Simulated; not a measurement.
BaCu:

```
Ba Cu
1.0
     0.00000    2.98757    2.98757
     2.98757    0.00000    2.98757
     2.98757    2.98757    0.00000
Ba Cu
1 1
Direct
  0.00000 0.00000 0.00000
  0.50000 0.50000 0.50000
```

The cell was built by a generator and needn't be a form met in nature.

Program: an electronic-structure code. Alike in all runs: potentials or basis built-in PAW; no spin polarisation; cell as given; k mesh 8 × 8 × 8; smearing fermi-dirac 0.05 eV.

Q: Order these runs on this cell by their pressure, lowest first.
A. level BLYP; cutoff (eV) 420; points for each segment of the path 14
B. level revPBE; cutoff (eV) 420; points for each segment of the path 14
C. level r2SCAN; cutoff (eV) 500; points for each segment of the path 14
D. level LDA; cutoff (eV) 420; points for each segment of the path 14
E. level PBEsol+U; U Cu d U = 8 eV; cutoff (eV) 420; hubbard projectors ortho-atomic (the default); double counting fll (the default)

A: D (6.0 GPa), E (8.8 GPa), C (10.6 GPa), B (12.2 GPa), A (14.0 GPa).

Caveats: the PAW data sets come from PBE, with cores solved anew for the run's functional, which leaves a small shift of forces and pressure; the potentials were made for another functional, which shifts forces and pressure (some runs); U without spin polarisation on a metal has little footing (some runs); the U is typed as a test and isn't derived for this compound (some runs); the density of states is complete only up to the lowest level of the last band computed (some runs).

Not every run made on this cell is shown here.

Time and hardware: 5 timed runs behind this (inputs of 2 atoms) took 3.3 to 6.5 s of wall time each (median 3.8 s), on 2 threads of Arm Neoverse V1 or Arm Neoverse V2. Among them: LDA band structure, 3.7 s; BLYP band structure, 3.8 s; revPBE band structure, 3.8 s; r2SCAN band structure, 6.5 s. Each time covers all that its run computed. The hosts were shared, so the times are rough. The program was a development build.
